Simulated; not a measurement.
## Relaxing AuCl₃

These are results of an electronic-structure code, DFT PBE, scalar-relativistic, plane waves, PAW, not measurements. Cutoff 420 eV, Γ-centred k mesh, Gaussian smearing, no spin polarisation in the final step.

The start puts AuCl₃ on the Na3As structure type (P6_3/mmc, No. 194), with Au in place of As, Cl in place of Na, at a guessed volume.

```xyz
8
Lattice="5.4137 0.0000 0.0000 -2.7069 4.6884 0.0000 0.0000 0.0000 9.4579" Properties=species:S:1:pos:R:3 pbc="T T T"
Au    0.0000    3.1256    2.3645
Au    2.7069    1.5628    7.0934
Cl    0.0000    0.0000    2.3645
Cl    0.0000    0.0000    7.0934
Cl    0.0000    3.1256    5.5168
Cl    2.7069    1.5628    0.7878
Cl    0.0000    3.1256    8.6700
Cl    2.7069    1.5628    3.9411
```

Cell and atoms relax at zero pressure; the relaxation can't lower the symmetry of the start. After a coarse first stage the cell is made exact in the group found at 0.06 Å.

Energies over the elements count from the elements' standard structures at the same level (Cl₂ as a molecule), with no empirical corrections.

Question: Describe the relaxed structure.

Answer: It keeps P6_3/mmc (No. 194), but not the shape of the type it started on. Conventional cell: a = 4.486 Å, c = 14.035 Å. Around Au lie 2 Cl at 2.30 Å and 3 Cl at 2.59 Å; Cl on Wyckoff site b (2 atoms of the primitive cell) has 3 Au at 2.59 Å; Cl on Wyckoff site f (4 atoms of the primitive cell) is coordinated by 1 Au at 2.30 Å.

```cif
data_structure
_symmetry_space_group_name_H-M 'P6_3/mmc'
_symmetry_Int_Tables_number 194
_cell_length_a 4.4862
_cell_length_b 4.4862
_cell_length_c 14.0346
_cell_angle_alpha 90.000
_cell_angle_beta 90.000
_cell_angle_gamma 120.000
_cell_volume 244.61
loop_
_atom_site_label
_atom_site_type_symbol
_atom_site_symmetry_multiplicity
_atom_site_Wyckoff_symbol
_atom_site_fract_x
_atom_site_fract_y
_atom_site_fract_z
_atom_site_occupancy
Au1 Au 2 c 0.33333 0.66667 0.25000 1
Cl1 Cl 2 b 0.00000 0.00000 0.25000 1
Cl2 Cl 4 f 0.33333 0.66667 0.41375 1
```

Question: What are its volume, energy, density and gap?

Answer: The volume per atom is 30.6 Å³. The density is 4.1 g/cm³, the energy over the elements is -0.09 eV/atom and the gap on the 12×12×4 mesh is 0 eV (a metal).

The final run used a 12×12×4 mesh on its 8-atom cell and 0.10 eV smearing. For metals, differences of a few meV/atom aren't resolved. No dispersion correction is applied, so the spacing between layers, chains or molecules is poorly fixed, and with it the volume and density. Spin–orbit coupling is left out. Symmetry constrained the relaxation, so the result can be a saddle point.

Cost: 5 runs of about 22 core-minutes in all, on Intel Xeon Platinum 8259CL (Skylake/Cascade Lake) (shared hosts).